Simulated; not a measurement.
# Structure optimisation: copper, beta-Sn type

Level of theory: DFT, r2SCAN, plane waves (500 eV) with PAW, scalar-relativistic. The PAW files were generated under PBE, with cores re-solved for the functional.

k-point mesh 14×14×10, Fermi-Dirac smearing 0.1 eV, no spin polarisation. Cell and atoms relax.

Starting structure:

```yaml
crystal:
  lattice:
    - [-2.24770, 2.24770, 1.22725]
    - [2.24770, -2.24770, 1.22725]
    - [2.24770, 2.24770, -1.22725]
  atoms:
    - { symbol: Cu, position: [0.00000, 0.00000, 0.00000] }
    - { symbol: Cu, position: [0.75000, 0.25000, 0.50000] }
```

Question: What cell does the relaxation end in?

Answer: P6_3/mmc with a = 2.531 Å, c = 4.131 Å (c/a = 1.633); 11.46 Å³ per atom against 12.40 at the start (-7.6 %).

The cell has left the beta-Sn structure type; it ends in P6_3/mmc.

Question: How much energy does the relaxation gain?

Answer: 352.2 meV per atom.

Path of the relaxation (the plane waves are chosen anew near the end, which can shift the energy a little):

| step | E − E(final) (meV/atom) | V (Å³/atom) | P (GPa) | max force (eV/Å) |
| --- | --- | --- | --- | --- |
| 0 | 352.16 | 12.401 | 2.07 | 0.001 |
| 1 | 346.56 | 12.480 | 1.11 | 0.000 |
| 2 | 342.86 | 12.541 | 0.54 | 0.001 |
| 3 | 342.12 | 12.621 | -0.35 | 0.001 |
| 4 | 325.29 | 12.506 | 0.15 | 0.002 |
| 5 | 287.56 | 12.401 | -0.47 | 0.004 |
| 6 | 233.40 | 12.175 | -0.27 | 0.005 |
| 7 | 172.10 | 11.860 | 0.86 | 0.005 |
| 8 | 108.63 | 11.529 | 2.33 | 0.004 |
| 9 | 66.91 | 11.355 | 2.12 | 0.008 |
| 10 | 63.25 | 11.535 | -1.86 | 0.043 |
| 11 | 57.78 | 11.460 | -2.68 | 0.037 |
| 12 | 51.78 | 11.374 | -2.78 | 0.020 |
| 13 | 49.28 | 11.250 | 0.98 | 0.003 |
| 14 | 48.86 | 11.281 | 0.07 | 0.001 |
| 15 | 48.85 | 11.283 | 0.00 | 0.001 |
| 16 | 48.85 | 11.286 | -0.03 | 0.000 |
| 17 | 22.77 | 11.286 | 3.29 | 0.004 |
| 18 | 9.52 | 11.348 | 1.91 | 0.002 |
| 19 | 0.75 | 11.415 | 0.61 | 0.006 |
| 20 | 0.33 | 11.459 | -0.02 | 0.005 |
| 21 | 0.31 | 11.457 | 0.00 | 0.002 |
| 22 | 0.00 | 11.457 | 0.01 | 0.002 |
| 23 | 0.00 | 11.458 | 0.00 | 0.000 |
| 24 | 0.00 | 11.458 | 0.00 | 0.000 |

The k-point mesh keeps fewer symmetry operations than the starting structure has, so the cell can leave it.

Timing: the r2SCAN relaxation behind this (2 atoms in its input) needed 18 min (wall time) on one thread of Intel Xeon Platinum 8259CL (Skylake/Cascade Lake). Launch command: `dft run input.yaml --threads 1 --pin off --max-ram 3584MiB --backend cpu --events-out ev --progress --plain --runs-dir out`. The host was shared with other jobs. The program was a development build.
